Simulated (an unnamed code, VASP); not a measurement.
Given: the input of a run of the unnamed code on SnS.

Contents of input.yaml:

```yaml
crystal:
  lattice:
    - [2.28523, -2.75952, 0.0]
    - [2.28523, 2.75952, 0.0]
    - [0.0, 0.0, 3.61376]
  atoms:
    - { symbol: Sn, position: [0.0, 0.0, 0.0] }
    - { symbol: S, position: [0.5, 0.5, 0.5] }
hamiltonian:
  xc: revpbe
  pseudopotentials: { kind: paw }
kpoints:
  mp_grid: { grid: [8, 8, 7] }
  band_path:
    path:
      - [[0.0, 0.0, 0.0], [0.421448129, 0.421448129, 0.0], [0.0, 0.5, 0.0], [0.0, 0.5, 0.5], [0.421448129, 0.421448129, 0.5], [0.0, 0.0, 0.5], [0.0, 0.0, 0.0], [-0.5, 0.5, 0.0], [-0.421448129, 0.578551871, 0.0], [-0.421448129, 0.578551871, 0.5], [-0.5, 0.5, 0.5], [-0.5, 0.5, 0.0]]
      - [[0.0, 0.0, 0.5], [-0.5, 0.5, 0.5]]
    npoints: 14
scf:
  occupations: { method: fermi_dirac, width: 0.05 }
  n_extra_bands: 6
output:
  forces: true
  stress: true
  eigenvalues: true
  fatbands: false
```

Potentials or basis: unnamed-code PAW.

The run is started by

```sh
$ dft run input.yaml --threads 2 --pin off --max-ram 5632MiB --backend cpu --events-out ev --progress --plain --runs-dir out
```

**Question.** Set up the same calculation for VASP 6.6.1. Potentials there: VASP PAW PBE potentials, release 64 (Sn_d, S).

**Answer.** As run (the cutoff follows the program's own potentials):

INCAR

```
SYSTEM = SnS
  ALGO = Normal
  EDIFF = 1E-6
  ENCUT = 520
  GGA = RE
  ISIF = 2
  ISMEAR = -1
  LASPH = .TRUE.
  LCHARG = .FALSE.
  LREAL = .FALSE.
  LWAVE = .FALSE.
  NBANDS = 17
  NELM = 80
  PREC = Accurate
  SIGMA = 0.05
```

File KPOINTS:

```
k-points
0
G
  8 8 7
  0 0 0
```

The input POSCAR:

```
SnS
1.0
    2.2852300000     -2.7595200000      0.0000000000
    2.2852300000      2.7595200000      0.0000000000
    0.0000000000      0.0000000000      3.6137600000
Sn S
1 1
Direct
    0.0000000000      0.0000000000      0.0000000000
    0.5000000000      0.5000000000      0.5000000000
```

File KPOINTS_OPT:

```
path GXSRAZGYX1A1TY,ZT
15
line-mode
reciprocal
 0.0000000000  0.0000000000  0.0000000000  G
 0.4214481290  0.4214481290  0.0000000000  X

 0.4214481290  0.4214481290  0.0000000000  X
 0.0000000000  0.5000000000  0.0000000000  S

 0.0000000000  0.5000000000  0.0000000000  S
 0.0000000000  0.5000000000  0.5000000000  R

 0.0000000000  0.5000000000  0.5000000000  R
 0.4214481290  0.4214481290  0.5000000000  A

 0.4214481290  0.4214481290  0.5000000000  A
 0.0000000000  0.0000000000  0.5000000000  Z

 0.0000000000  0.0000000000  0.5000000000  Z
 0.0000000000  0.0000000000  0.0000000000  G

 0.0000000000  0.0000000000  0.0000000000  G
-0.5000000000  0.5000000000  0.0000000000  Y

-0.5000000000  0.5000000000  0.0000000000  Y
-0.4214481290  0.5785518710  0.0000000000  X1

-0.4214481290  0.5785518710  0.0000000000  X1
-0.4214481290  0.5785518710  0.5000000000  A1

-0.4214481290  0.5785518710  0.5000000000  A1
-0.5000000000  0.5000000000  0.5000000000  T

-0.5000000000  0.5000000000  0.5000000000  T
-0.5000000000  0.5000000000  0.0000000000  Y

 0.0000000000  0.0000000000  0.5000000000  Z
-0.5000000000  0.5000000000  0.5000000000  T
```

Potentials or basis: VASP PAW PBE potentials, release 64 (Sn_d, S).

The run is started by

```console
$ cat potpaw_PBE.64/Sn_d/POTCAR potpaw_PBE.64/S/POTCAR > POTCAR
$ mpirun -np 1 vasp_std > vasp.out
```

Both were run:

|  | VASP | unnamed code | unnamed code less VASP |
| --- | --- | --- | --- |
| gap on the k mesh at the Fermi level (eV) | none | none | - |
| pressure (GPa) | 1.6 | 1.7 | +0.08 |
| largest component of the traceless stress (GPa) | 0.34 | 0.34 | +0.002 |

A gap of «none» marks a metal or a gap that the smearing closes. The functional is the same, so the differences come from potentials, cutoffs and numerics.

Caveats: spin-orbit coupling is left out, which moves the levels of the heavy elements; the PAW data sets were made with another functional, which shifts forces and pressure a little (VASP); the PAW data sets come from PBE, with cores solved anew for the run's functional, which leaves a small shift of forces and pressure (unnamed code).

Cost of the runs:

|  | unnamed code | VASP |
| --- | --- | --- |
| wall time | 2.6 s | not given |
| run on | 2 threads | 1 core |
| processor | Arm Neoverse V2 | Intel Xeon 6975P-C (Granite Rapids) |
| launch command | `dft run input.yaml --threads 2 --pin off --max-ram 5632MiB --backend cpu --events-out ev --progress --plain --runs-dir out` | `mpirun -np 1 vasp_std > vasp.out` |

Each time is that of a single run on a shared host, so it is rough. A time includes anything else that the run computed. The unnamed code was a development build. These times show the scale of the cost.
